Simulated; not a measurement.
A plane-wave DFT run (scalar-relativistic PAW potentials unless the input names others): input and command.

```yaml
crystal:
  lattice:
    - [4.5884121986, 0.0, 0.0]
    - [0.0, 4.5884121986, 0.0]
    - [0.0, 0.0, 7.2023164793]
  atoms:
    - { symbol: Sr, position: [0.5, 0.0, 0.6458871668] }
    - { symbol: Sr, position: [0.0, 0.5, 0.3541128332] }
    - { symbol: In, position: [0.0, 0.0, 0.0] }
    - { symbol: In, position: [0.5, 0.5, 0.0] }
    - { symbol: Pt, position: [0.5, 0.0, 0.2095058607] }
    - { symbol: Pt, position: [0.0, 0.5, 0.7904941393] }
basis:
  ecutwfc: 420
kpoints:
  mp_grid: { grid: [5, 5, 4] }
hamiltonian:
  xc: pbesol
scf:
  occupations: { method: gaussian, width: 0.1 }
output:
  forces: true
  eigenvalues: true
  stress: true
```

```bash
dft run input.yaml --threads 1 --pin off --max-ram 2560MiB --backend cpu --events-out ev --progress --plain --runs-dir out
```

Abridged log:
```
Basis set: ecut = 420 eV, 2953 PW (Γ), exchange–correlation on 64×64×100 points (8 copies of the dense FFT grid, shifted against one another)
Bands: 50, of which v1, the nominal top of the filled ones, is band 41 counted from 1 (40 counted from 0)
Symmetry: 16 space group operations
k-points: 18 of 100
SCF iter   1: F=—  HF=-42806.975491 eV  |F-HF|=—  |Δ(HF+E_count)|=         —  Δρ=3.71e-3  dr2=1.72e-2  ethr=1.77e-3  ⟨swp⟩=9.8  Hψ=4194  notcnv=0
SCF iter   2: F=—  HF=-42806.978069 eV  |F-HF|=—  |Δ(HF+E_count)|=   2.58e-3  Δρ=2.03e-3  dr2=7.63e-3  ethr=2.10e-5  ⟨swp⟩=2.1  Hψ=1456  notcnv=0  defer=1
SCF iter   3: F=—  HF=-42806.976493 eV  |F-HF|=—  |Δ(HF+E_count)|=   1.58e-3  Δρ=8.49e-4  dr2=1.58e-3  ethr=9.30e-6  ⟨swp⟩=2.1  Hψ=1313  notcnv=0  defer=1
SCF iter   4: F=—  HF=-42806.976263 eV  |F-HF|=—  |Δ(HF+E_count)|=   2.31e-4  Δρ=3.30e-4  dr2=3.47e-4  ethr=1.92e-6  ⟨swp⟩=2.3  Hψ=1366  notcnv=0  defer=1
SCF iter   5: F=—  HF=-42806.976224 eV  |F-HF|=—  |Δ(HF+E_count)|=   3.89e-5  Δρ=1.17e-4  dr2=8.40e-5  ethr=4.23e-7  ⟨swp⟩=1.4  Hψ=852  notcnv=0  defer=1
SCF iter   6: F=—  HF=-42806.976187 eV  |F-HF|=—  |Δ(HF+E_count)|=   3.68e-5  Δρ=5.73e-5  dr2=2.16e-5  ethr=1.02e-7  ⟨swp⟩=1.6  Hψ=974  notcnv=0  defer=1
SCF iter   7: F=—  HF=-42806.976184 eV  |F-HF|=—  |Δ(HF+E_count)|=   2.82e-6  Δρ=2.47e-5  dr2=3.28e-6  ethr=2.63e-8  ⟨swp⟩=1.9  Hψ=892  notcnv=0  defer=1
SCF iter   8: F=—  HF=-42806.976184 eV  |F-HF|=—  |Δ(HF+E_count)|=   4.81e-7  Δρ=9.05e-6  dr2=5.07e-7  ethr=4.00e-9  ⟨swp⟩=1.9  Hψ=886  notcnv=0  defer=1
SCF iter   9: F=-42806.976184 eV  HF=-42806.976184 eV  |F-HF|=3.25e-8  |Δ(HF+E_count)|=   8.46e-8  Δρ=2.93e-6  dr2=3.81e-8  ethr=1.22e-10  ⟨swp⟩=9.6  Hψ=4075  notcnv=0
SCF 1 converged in 9 iterations: F = -42806.976184 eV  dr2 = 3.81e-8
SCF converged after 9 iterations
Free energy (F): -42806.976184 eV
Harris-Foulkes:  -42806.976184 eV  (|F-HF|=3.25e-8)
Internal energy: -42806.965902 eV  (E = F + TS)
E sigma→0 (E₀):  -42806.971043 eV
Entropy (-TS):   -0.010282 eV (-1.714 meV/atom)
Fermi energy:    11.791464 eV
--- Forces (eV/Å), atoms counted from 1 ---
  atom   1  Sr     0.00000000     0.00000000    -0.01181623
  atom   2  Sr     0.00000000     0.00000000     0.01181623
  atom   3  In     0.00000000     0.00000000     0.00000000
  atom   4  In     0.00000000     0.00000000     0.00000000
  atom   5  Pt     0.00000000     0.00000000    -0.01066244
  atom   6  Pt     0.00000000     0.00000000     0.01066244
--- Stress (GPa, compression-positive) ---
       -0.332953       0.000000       0.000000
        0.000000      -0.332953       0.000000
        0.000000       0.000000       0.341738
  P = ⅓ Tr σ = -0.1081 GPa (-1.081 kbar)
```

Apart from outputs, empty bands and the relaxation, which only the reference makes, the input differs from a reference run on usual settings in kpoints.mp_grid.grid: [8, 8, 6] → [5, 5, 4]. The reference, at the same geometry, ended its own course with pressure -0.03 GPa, largest force 0.003 eV/Å, no gap on the mesh. This run converged in 9 SCF iterations with an energy at zero smearing 12.32 meV/atom below the reference's, pressure -0.11 GPa, largest force 0.012 eV/Å, no gap on the mesh. Its k mesh is looser than usual, and the result moved.

It took 10 s on 1 thread of Arm Neoverse V1, with other jobs on the host, peak memory 0.4 GiB.